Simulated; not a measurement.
**Two states of Gd2Ir3**

```
Gd Ir
1.0
     0.01172    3.86319    3.86413
     3.91427   -0.00776    3.88361
     3.91047    3.87887   -0.00396
Gd Ir
2 3
Cartesian
  0.0389 3.8804 3.8615
  1.9555 1.9251 1.8812
  4.8758 4.8362 4.8454
  4.9344 2.8987 2.9046
  2.9598 2.8836 4.8789
```

Method: PBE; PAW, plane waves to 420 eV, 4×4×4 (shifted by 0.5, 0.5, 0 steps) mesh, methfessel-paxton occupations (width 0.0772 eV), atoms fixed.

State A: Gd1 up, Gd2 down (collinear spin). State B: Gd1 up, Gd2 up, Ir3 down, Ir4 down, Ir5 down (collinear spin).

Compare the two self-consistent states.

State B is lower by 9.7 meV an atom at zero smearing. So small a gap isn't resolved on this mesh where a state is a metal.

```csv
state,free energy (meV/atom),largest moment in a small sphere (μB),net moment (μB/cell),gap on mesh (eV),pressure (GPa),largest force (eV/Å)
A,9.6,6.98,0.71,metal,-12.3,0.80
B,0.0,7.06,13.47,metal,-12.3,0.77
```

Origin: a cell with a point defect, so it need not be a known compound. Caveats: the k mesh is coarse if the cell is a metal; atoms or cell far from equilibrium; f shells without a U or exact exchange are poorly placed.

Run times: of two timed runs behind this (inputs of 5 atoms), the shorter took 1.8 min of wall time and the longer 2 min, on one thread (processor not recorded). The program was a development build.
